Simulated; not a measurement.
The calculation used DFT PBE, scalar-relativistic, plane waves, PAW. Settings: cutoff 420 eV, Γ-centred meshes spaced at most about 0.3 Å⁻¹, and about 0.25 Å⁻¹ or finer for metals (2π included), Gaussian smearing. No spin polarisation.

Temperature and zero-point effects are left out.

Compare these two cells of AlIn2Sb3, each relaxed at this level.

A.

Space group P3m1 (No. 156). a = 4.592 Å, b = 4.592 Å, c = 11.265 Å, α = 90.00°, β = 90.00°, γ = 120.00°
| atom | site | symmetry | x | y | z |
| --- | --- | --- | --- | --- | --- |
| Al | 1b | 3m. | 0.3333 | 0.6667 | 0.6670 |
| In | 1a | 3m. | 0.0000 | 0.0000 | 0.9941 |
| In | 1c | 3m. | 0.6667 | 0.3333 | 0.3379 |
| Sb | 1a | 3m. | 0.0000 | 0.0000 | 0.7388 |
| Sb | 1b | 3m. | 0.3333 | 0.6667 | 0.4280 |
| Sb | 1c | 3m. | 0.6667 | 0.3333 | 0.0841 |

B.

Space group P3m1 (No. 156). a = 4.578 Å, b = 4.578 Å, c = 22.651 Å, α = 90.00°, β = 90.00°, γ = 120.00°
```
atom  site  symmetry       x       y       z
  Al    1b       3m.  0.3333  0.6667  0.9972
  Al    1b       3m.  0.3333  0.6667  0.6690
  In    1c       3m.  0.6667  0.3333  0.1622
  In    1c       3m.  0.6667  0.3333  0.5057
  In    1c       3m.  0.6667  0.3333  0.8341
  In    1b       3m.  0.3333  0.6667  0.3338
  Sb    1c       3m.  0.6667  0.3333  0.2887
  Sb    1c       3m.  0.6667  0.3333  0.6328
  Sb    1c       3m.  0.6667  0.3333  0.9611
  Sb    1b       3m.  0.3333  0.6667  0.1167
  Sb    1b       3m.  0.3333  0.6667  0.4604
  Sb    1b       3m.  0.3333  0.6667  0.7885
```

Question: Which would you expect to be lower, and how large is the difference?

Answer: A is lower, by 10 meV/atom. A has Al and In ordered on zinc blende sites, space group P3m1 (No. 156), 34.3 Å³/atom and no gap on its mesh; B has Al and In ordered on wurtzite sites, space group P3m1 (No. 156), 34.3 Å³/atom and no gap. In A, around Al lie 4 Sb at 2.69–2.77 Å; In on its first site has 4 Sb at 2.84–2.88 Å; Sb on its first site has 3 Al at 2.77 Å and 1 In at 2.88 Å; 3 more sites not described. In B, around Al on its first site lie 4 Sb at 2.71–2.77 Å; In on its first site has 4 Sb at 2.84–2.87 Å; Sb on its first site has 4 In at 2.83–2.87 Å; 9 more sites not described. Both come from invented guesses. The lowest form computed isn't among them: it has Al and In ordered on zinc blende sites, space group I-4m2 (No. 119), 34.2 Å³/atom and lies 6 meV/atom below the best shown.

For metals, differences of a few meV/atom aren't resolved. Spin–orbit coupling, which can matter for Sb, is left out. The zero gap of P3m1 at 34.3 Å³/atom may come from the functional, which often closes small gaps. Cells relaxed within their symmetry can be saddle points. Some types were kept out of the candidates beforehand, so the set may lack a known form.
